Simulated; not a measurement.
**LaF4: competing structures**

Computed with an electronic-structure code, DFT PBE, scalar-relativistic, plane waves, PAW. All cells share a 420 eV cutoff and Γ-centred k meshes spaced at most about 0.3 Å⁻¹ (about 0.25 or finer for metals, 2π included). No spin polarisation.

The zero of energy is the elements' standard structures at the same level (F₂ as a molecule); no fitted shifts are applied.

These are static total energies at zero pressure. Only the structures computed here compete, so a lower one can exist. Weakly bound directions are ill-defined at this level, which has no dispersion term (P6/mmm), and this can change margins and order among such cells. In Im-3m, I4/m, Fmmm, P6/mmm, I4/mmm an odd number of electrons in the primitive cell allows no gap without spin; a larger cell or a magnetic state could open one. A magnetic state wasn't ruled out in cells without spin, among them Im-3m, I4/m, Fmmm, P6/mmm, I4/mmm.

Invented guesses were relaxed alike, and ends that match in structure were merged. ΔE counts from the first row. Coordination counts F atoms around La (those within 1.25 times the shortest such distance or 1.15 times the sum of covalent radii; a plus sign parts nearer from farther groups). The ends were matched against large subsets of the Crystallography Open Database and the Materials Project, so a missing match doesn't prove that a structure is unreported.

```tsv
#	reached from	type and space group	atoms	Å³/atom	coordination	ΔE (meV/atom)	gap on mesh (eV)	in databases
1	SiF4 type (I-43m), changed on relaxing	Im-3m (No. 229)	5	17.6	La 8	0	0.00	no match
2	ScAg4 type (I4/m)	I4/m (No. 87)	5	12.8	La 12	58	0.00	no match
3	random cell	Fmmm (No. 69)	5	15.2	La 6	170	0.00	no match
4	random cell	P6/mmm (No. 191)	5	18.6	La 12	244	0.00	no match
5	SrAl4 type (I4/mmm)	I4/mmm (No. 139)	5	14.5	La 2+8	393	0.00	no match
```

The lowest: Space group Im-3m (No. 229), cubic, a = 5.609 Å. La is surrounded by 8 F at 2.43 Å; around F lie 2 La at 2.43 Å and 6 F at 2.80 Å. Its energy over the elements is −3.13 eV/atom. Whether it is stable depends on the other phases of the system, which aren't compared here. An observed structure of this formula, if there is one, may be missing.

```
CELL_PARAMETERS angstrom
-2.80454 2.80454 2.80454
2.80454 -2.80454 2.80454
2.80454 2.80454 -2.80454
ATOMIC_POSITIONS crystal
La 0.00000 0.00000 0.00000
F 0.50000 0.50000 0.50000
F 0.50000 0.00000 0.00000
F 0.00000 0.00000 0.50000
F 0.00000 0.50000 0.00000
```

The second: Space group I4/m (No. 87), tetragonal, a = 5.631 Å, c = 4.032 Å. Around La lie 12 F at 2.51–2.64 Å; F is surrounded by 2 F at 2.41 Å, 3 La at 2.51–2.64 Å, 2 F at 2.58 Å and 5 F at 2.76–2.81 Å. Counting F atoms around La, the first has La 8 and the second has La 12. Cells relaxed within their symmetry can be saddle points. Some structure types and database cells were kept out of the candidates from the start, so a known form may be missing.
